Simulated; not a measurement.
Method: DFT PBE, scalar-relativistic, plane waves, PAW. Settings: cutoff 420 eV, Γ-centred meshes spaced at most about 0.3 Å⁻¹, and about 0.25 Å⁻¹ or finer for metals (2π included), Gaussian smearing. No spin polarisation.

All energies are static (0 K, no zero-point motion).

Problem. Which of these relaxed structures of Cu4Ru is the lowest in energy?
A.

```cif
data_structure
_symmetry_space_group_name_H-M 'R-3m:H'
_symmetry_Int_Tables_number 166
_cell_length_a 2.6135
_cell_length_b 2.6135
_cell_length_c 31.6829
_cell_angle_alpha 90.000
_cell_angle_beta 90.000
_cell_angle_gamma 120.000
_cell_volume 187.42
loop_
_atom_site_label
_atom_site_type_symbol
_atom_site_symmetry_multiplicity
_atom_site_Wyckoff_symbol
_atom_site_fract_x
_atom_site_fract_y
_atom_site_fract_z
_atom_site_occupancy
Cu1 Cu 6 c 0.33333 0.66667 0.86598 1
Cu2 Cu 6 c 0.66667 0.33333 0.93113 1
Ru1 Ru 3 a 0.00000 0.00000 0.00000 1
```

B.

```cif
data_structure
_symmetry_space_group_name_H-M 'I4/mmm'
_symmetry_Int_Tables_number 139
_cell_length_a 2.5773
_cell_length_b 2.5773
_cell_length_c 18.6623
_cell_angle_alpha 90.000
_cell_angle_beta 90.000
_cell_angle_gamma 90.000
_cell_volume 123.97
loop_
_atom_site_label
_atom_site_type_symbol
_atom_site_symmetry_multiplicity
_atom_site_Wyckoff_symbol
_atom_site_fract_x
_atom_site_fract_y
_atom_site_fract_z
_atom_site_occupancy
Cu1 Cu 4 e 0.50000 0.50000 0.29799 1
Cu2 Cu 4 e 0.00000 0.00000 0.39519 1
Ru1 Ru 2 a 0.00000 0.00000 0.00000 1
```

C.

```cif
data_structure
_symmetry_space_group_name_H-M 'P-3m1'
_symmetry_Int_Tables_number 164
_cell_length_a 2.6341
_cell_length_b 2.6341
_cell_length_c 20.9259
_cell_angle_alpha 90.000
_cell_angle_beta 90.000
_cell_angle_gamma 120.000
_cell_volume 125.74
loop_
_atom_site_label
_atom_site_type_symbol
_atom_site_symmetry_multiplicity
_atom_site_Wyckoff_symbol
_atom_site_fract_x
_atom_site_fract_y
_atom_site_fract_z
_atom_site_occupancy
Cu1 Cu 2 d 0.33333 0.66667 0.45093 1
Cu2 Cu 2 d 0.33333 0.66667 0.64735 1
Cu3 Cu 2 d 0.33333 0.66667 0.84442 1
Cu4 Cu 2 d 0.33333 0.66667 0.25429 1
Ru1 Ru 2 d 0.33333 0.66667 0.04997 1
```

Solution. C. The next of these, A, lies 52 meV/atom higher. Forms: C P-3m1; A R-3m; B I4/mmm. Counting all near atoms (those within 1.25 times the shortest distance at each site): C has Cu 12, Ru 12; A has Cu 12, Ru 12; B has Cu 12, Ru 12. All come from invented guesses. The lowest form computed isn't among them: it has Cu and Ru ordered on fcc sites, space group P-3m1 (No. 164), 12.5 Å³/atom and lies 15 meV/atom below the best shown. Even the lowest of the cells shown lies +0.08 eV/atom against the elements.

The k mesh leaves some 4 meV/atom of noise in the energy of each metallic cell. Cells relaxed within their symmetry can be saddle points. Some structure types and database cells were kept out of the candidates from the start, so a known form may be missing.
